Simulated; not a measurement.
# Si3N4 (P6_3/m):V_N (site 2), thermodynamic levels from a 126-atom cell

Wanted: the transition levels of a vacancy in Si3N4 (P6_3/m), from a cell of 126 host atoms with 1 N taken out.

Calculated with an electronic-structure code; place-levels on PBEsol runs: charge-transition levels and formation energies with image-charge correction and potential alignment at the atomic sites; PAW set soft_1.

## (1) The structure

The cell holds 125 atoms: 54 Si and 71 N. Its edges and angles: a = 13.206 Å, b = 13.206 Å, c = 8.731 Å, α = 90.0°, β = 90.0°, γ = 120.0°. It derives from Si3N4 (space group P6_3/m). Nearest the centre at fractional (0.333, 0.333, 0.583): Si52 at 1.73 Å, Si56 at 1.73 Å, Si44 at 1.73 Å, N75 at 2.78 Å, N66 at 2.78 Å, N82 at 2.78 Å, N78 at 2.85 Å, N120 at 2.85 Å.

The host's dielectric constants go in as inputs: (4.29, 4.29, 4.37) for the electrons alone, (8.29, 8.29, 8.25) with the ions, from a response run on this crystal (DFPT, PBEsol) at that run's own cell.

The cell's shortest repeat is 8.7 Å.

## (2) The runs of each charge state

A transition level is the Fermi level at which two charge states cost the same, so each charge needs its own total energy, at its own relaxed structure.

Random displacements of about 0.05 Å break the site symmetry at the start, so that the relaxation can reach a distorted minimum if there is one. Forces are taken at one point at (¼, ¼, ¼). The cell holds 1 electron fewer than the neutral one, with a uniform background that keeps it neutral on the whole.

The sampling was tested on the host first: at the k-points planned (1x1x1 shifted 0.25 0.25 0.25) its energy lies 0.000 eV an atom from the dense-mesh value, under the bound of 0.02 eV set for this test; that bounds the host's error, not the defect's.

One state's input; the others differ in charge, spin, start and seed, and in occupations where the table says so.

Input file qp1.relax/input.yaml:

```yaml
crystal:
  lattice:
    - [11.43668588, 6.60297367, 0.0]
    - [-11.43668588, 6.60297367, 0.0]
    - [0.0, 0.0, 2.91025578]
  atoms:
    - { symbol: Si, position: [0.01950046, 0.80655545, 0.75] }
    - { symbol: Si, position: [0.3528338, 0.47322211, 0.75] }
    - { symbol: Si, position: [0.68616713, 0.13988878, 0.75] }
    - { symbol: Si, position: [0.21294502, 0.01950046, 0.25] }
    - { symbol: Si, position: [0.54627835, 0.68616713, 0.25] }
    - { symbol: Si, position: [0.87961168, 0.3528338, 0.25] }
    - { symbol: Si, position: [0.13988878, 0.45372165, 0.25] }
    - { symbol: Si, position: [0.47322211, 0.12038832, 0.25] }
    - { symbol: Si, position: [0.80655545, 0.78705498, 0.25] }
    - { symbol: Si, position: [0.19344455, 0.21294502, 0.75] }
    - { symbol: Si, position: [0.52677789, 0.87961168, 0.75] }
    - { symbol: Si, position: [0.86011122, 0.54627835, 0.75] }
    - { symbol: Si, position: [0.12038832, 0.6471662, 0.75] }
    - { symbol: Si, position: [0.45372165, 0.31383287, 0.75] }
    - { symbol: Si, position: [0.78705498, 0.98049954, 0.75] }
    - { symbol: Si, position: [0.31383287, 0.86011122, 0.25] }
    - { symbol: Si, position: [0.6471662, 0.52677789, 0.25] }
    - { symbol: Si, position: [0.98049954, 0.19344455, 0.25] }
    - { symbol: "N", position: [0.0, 0.66666667, 0.75] }
    - { symbol: "N", position: [0.33333333, 0.33333333, 0.75] }
    - { symbol: "N", position: [0.66666667, 0.0, 0.75] }
    - { symbol: "N", position: [0.0, 0.33333333, 0.25] }
    - { symbol: "N", position: [0.33333333, 0.0, 0.25] }
    - { symbol: "N", position: [0.66666667, 0.66666667, 0.25] }
    - { symbol: "N", position: [0.21345843, 0.45653274, 0.75] }
    - { symbol: "N", position: [0.54679176, 0.12319941, 0.75] }
    - { symbol: "N", position: [0.8801251, 0.78986608, 0.75] }
    - { symbol: "N", position: [0.09025902, 0.8801251, 0.25] }
    - { symbol: "N", position: [0.42359235, 0.54679176, 0.25] }
    - { symbol: "N", position: [0.75692569, 0.21345843, 0.25] }
    - { symbol: "N", position: [0.12319941, 0.57640765, 0.25] }
    - { symbol: "N", position: [0.45653274, 0.24307431, 0.25] }
    - { symbol: "N", position: [0.78986608, 0.90974098, 0.25] }
    - { symbol: "N", position: [0.21013392, 0.09025902, 0.75] }
    - { symbol: "N", position: [0.54346726, 0.75692569, 0.75] }
    - { symbol: "N", position: [0.87680059, 0.42359235, 0.75] }
    - { symbol: "N", position: [0.1198749, 0.21013392, 0.25] }
    - { symbol: "N", position: [0.45320824, 0.87680059, 0.25] }
    - { symbol: "N", position: [0.78654157, 0.54346726, 0.25] }
    - { symbol: "N", position: [0.24307431, 0.78654157, 0.75] }
    - { symbol: "N", position: [0.57640765, 0.45320824, 0.75] }
    - { symbol: "N", position: [0.90974098, 0.1198749, 0.75] }
  supercell: [1, 1, 3]
  defects: [{ vacancy: 61 }]
total_charge: 1
basis:
  ecutwfc: 420
  xc_grid: 2
hamiltonian:
  xc: pbesol
  pseudopotentials: { kind: paw, paw: { folder: soft_1 }, xc_functional: pbe }
kpoints:
  mp_grid: { grid: [1, 1, 1], shift: [0.25, 0.25, 0.25] }
scf:
  occupations: { method: fixed }
  max_iter: 100
output:
  forces: true
  charged_corrections: { epsilon: [4.29, 4.29, 4.37], static_epsilon: [8.29, 8.29, 8.25] }
relax:
  f_tol: 0.02
  max_steps: 80
  random_displacement: { amplitude: 0.05, seed: 9978 }
checkpoint:
  write: "../qp1.relax.run"
  compress: false
  write_wavefunctions: true
  write_every: 100000
```

Launch:

```bash
> dft run input.yaml --threads 8 --pin off --max-ram 22609MiB --backend cpu --events-out ev --progress --plain --runs-dir out
```

The relaxed structure is kept and the sampling changed to a 2×2×2 shifted mesh.

The run of this state that the levels use, under PBEsol:

Input file qp1.point/input.yaml:

```yaml
crystal:
  checkpoint: "../qp1.relax.run"
  host: checkpoint
total_charge: 1
basis:
  ecutwfc: 420
  xc_grid: 2
hamiltonian:
  xc: pbesol
  pseudopotentials: { kind: paw, paw: { folder: soft_1 }, xc_functional: pbe }
kpoints:
  mp_grid: { grid: [2, 2, 2], shift: [0.5, 0.5, 0.5] }
scf:
  occupations: { method: fermi_dirac, width: 0.01 }
  max_iter: 100
output:
  forces: true
  eigenvalues: true
  charged_corrections:
    epsilon: [4.29, 4.29, 4.37]
    static_epsilon: [8.29, 8.29, 8.25]
    defect_position: [0.333333, 0.333333, 0.583333]
  eigenstates: { localisation: true }
  populations: true
  band_densities: [{ bands: [v1, v1] }, { bands: [c1, c1] }]
  write_density: true
  write_potential: true
  volumetric_format: npy
checkpoint:
  read: "../qp1.relax.run"
  write: "../qp1.point.run"
  compress: false
  write_wavefunctions: false
  write_every: 100000
```

Relaxations under PBEsol at one point at (¼, ¼, ¼); times on 8 threads of Arm Neoverse V2, shared host:

```
charge  moment (μB)  occupations        outcome  steps  largest displacement against the far atoms (Å)     time
     0            1        fixed      converged     13                                            0.31  6.6 min
    +1            0        fixed      converged      5                                            0.05     84 s
    +2            1        fixed      converged      6                                            0.05  4.1 min
    +3            0        fixed  not converged      -                                               -     72 s
    +3            0  fermi-dirac      converged      7                                            0.05  2.2 min
    +3            2        fixed      converged      8                                            0.05  5.7 min
```

Single points under PBEsol at a 2×2×2 shifted mesh; times on 8 threads of Arm Neoverse V2, shared host:

```
charge  moment (μB)  occupations    outcome     time
     0            1  fermi-dirac  converged  4.4 min
    +1            0  fermi-dirac  converged  1.9 min
    +2            1  fermi-dirac  converged    5 min
    +3            0  fermi-dirac  converged  2.2 min
    +3            2  fermi-dirac  converged  5.1 min
```

Distances (Å) from the ideal centre to the nearest atoms after relaxation with PBEsol:

```
charge  moment (μB)       1.       2.       3.      4.      5.      6.
     0            1  Si 1.43  Si 1.72  Si 1.74  N 2.70  N 2.72  N 2.74
    +1            0  Si 1.72  Si 1.72  Si 1.72  N 2.74  N 2.74  N 2.75
    +2            1  Si 1.72  Si 1.72  Si 1.72  N 2.74  N 2.74  N 2.74
    +3            0  Si 1.71  Si 1.71  Si 1.71  N 2.74  N 2.74  N 2.74
    +3            2  Si 1.71  Si 1.71  Si 1.72  N 2.74  N 2.74  N 2.75
```

(Continued in part 2 of 2.)

[Logs are printed without paths, hosts, clocks, repeated set-up lines and the standing remarks that a program may print on its own settings, such as how far it seeks lower states.]

[Hosts, paths, dates, database ids (printed as entryN), source tags and the programs' standing remarks are cut or masked in the printed files.]

[Where a table of states has a column of steps, it counts the stored structures, which are thinned; the runs took as many ionic steps or more.]

[A defect's name tells the site on which it was built; relaxed atoms can leave that site.]

[For some hosts the program warned that the k-mesh of the response run may be too coarse for force constants and the static dielectric constant; such warnings are not shown here.]
